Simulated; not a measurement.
# HgS: levels of theory

Program: an electronic-structure code. Level of theory: DFT LDA, scalar-relativistic, plane waves, PAW, and further levels as typed in the inputs. These are calculated values, not measurements.

## Step 1: The structure to begin with

Symmetry: F-43m, No. 216, cubic system. Conventional cell: a = 5.841 Å, b = 5.841 Å, c = 5.841 Å, α = 90.00°, β = 90.00°, γ = 90.00°. Around Hg (site symmetry -43m) lie 4 S at 2.53 Å. S (site symmetry -43m) is surrounded by 4 Hg at 2.53 Å.

Structure file:

```
CELL_PARAMETERS angstrom
0.00000 2.92050 2.92050
2.92050 0.00000 2.92050
2.92050 2.92050 0.00000
ATOMIC_POSITIONS crystal
Hg 0.00000 0.00000 0.00000
S 0.25000 0.25000 0.25000
```

## Step 2: Relaxing cell and atoms: HgS, no spin

The input, input.yaml:

```yaml
crystal:
  lattice:
    - [0.0, 2.9205, 2.9205]
    - [2.9205, 0.0, 2.9205]
    - [2.9205, 2.9205, 0.0]
  atoms:
    - { symbol: Hg, position: [0.0, 0.0, 0.0] }
    - { symbol: S, position: [0.25, 0.25, 0.25] }
scf:
  occupations: { method: gaussian, width: 0.01 }
output:
  forces: true
  stress: true
  eigenvalues: true
  write_density: true
  write_potential: true
  elf: true
  volumetric_format: npy
hamiltonian:
  xc: lda
relax:
  f_tol: 0.005
  max_steps: 60
  cell: { stress_tol: 0.03 }
kpoints:
  mp_grid: { grid: [10, 10, 10] }
```

On the command line:

```console
$ dft run input.yaml --threads 4 --pin off --max-ram 12288MiB --backend cpu --events-out ev --progress --plain --runs-dir out
```

**Question.** How long does this run take on 4 threads of Intel Xeon 6975P-C (Granite Rapids), shared host, and how much memory does it need?

About 3.6 s, with a peak of 0.44 GiB.
